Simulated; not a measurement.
An ordered 6-atom cell of Si5Ge on the diamond lattice (P3m1), relaxed with r2SCAN, was run under altered settings. All numbers are computed, without spin polarisation but where a row says otherwise.

```yaml
crystal:
  lattice:
    - [3.87312, 0.00000, 0.00000]
    - [-1.93656, 3.35422, 0.00000]
    - [0.00000, 0.00000, 9.48482]
  atoms:
    - { symbol: Si, position: [0.00000, 0.00000, 0.99675] }
    - { symbol: Si, position: [0.66667, 0.33333, 0.66653] }
    - { symbol: Si, position: [0.33333, 0.66667, 0.33668] }
    - { symbol: Si, position: [0.66667, 0.33333, 0.91530] }
    - { symbol: Si, position: [0.33333, 0.66667, 0.58463] }
    - { symbol: Ge, position: [0.00000, 0.00000, 0.25011] }
```

The base run's other keys:
```yaml
kpoints:
  mp_grid: { grid: [6, 6, 2] }
hamiltonian:
  xc: hse06
scf:
  occupations: { method: fixed }
  n_extra_bands: 5
```

It takes 17 iterations with 2431 plane waves at 420 eV and 14 k points, and leaves a mean stress of -0.05 GPa. The gap over this mesh is 1.206 eV. It ran on 4 threads of Arm Neoverse N1, with other jobs on the host.

Outcomes, with energy and stress as changes against the base:
```
                                    setting    outcome  ΔF (meV/atom)  Δ mean stress (GPa)  gap on the mesh (eV)  iterations  wall time
     PBE hybrid, exx coeff 0.35, unscreened  converged              –                 -0.9                 2.365          21       73 s
PBE hybrid, exx coeff 0.1, omega 0.2078 1/Å  converged              –                 +1.0                 0.861          15       54 s
            scf.mixing.preconditioner: none  converged            0.0                  0.0                 1.206          17       56 s
```
A dash marks a value that wasn't obtained or can't be compared. Stress is positive in compression. The base took 56 s. The base's mesh is coarse for a hybrid, so its own values aren't converged.

- PBE hybrid, exx coeff 0.35, unscreened. That is 35 % exact exchange, at all ranges, against HSE06's 25 % screened at 0.208 1/Å. The mean stress moves by -0.9 GPa and the gap on the mesh by +1.158 eV (to 2.365). Totals of different functionals aren't comparable.
- PBE hybrid, exx coeff 0.1, omega 0.2078 1/Å. That is 10 % exact exchange, screened with ω = 0.2078 1/Å, against HSE06's 25 % screened at 0.208 1/Å. The mean stress moves by +1.0 GPa and the gap on the mesh by -0.345 eV (to 0.861). Totals of different functionals aren't comparable.

Within 1 meV an atom, 0.1 GPa and 0.005 eV of the base stay: scf.mixing.preconditioner: none.

Spin-orbit coupling is left out.

The program warns that its thresholds are loose for a hybrid's stress.

The meshes of the hybrids are coarse, so their gaps aren't converged to the digits shown.
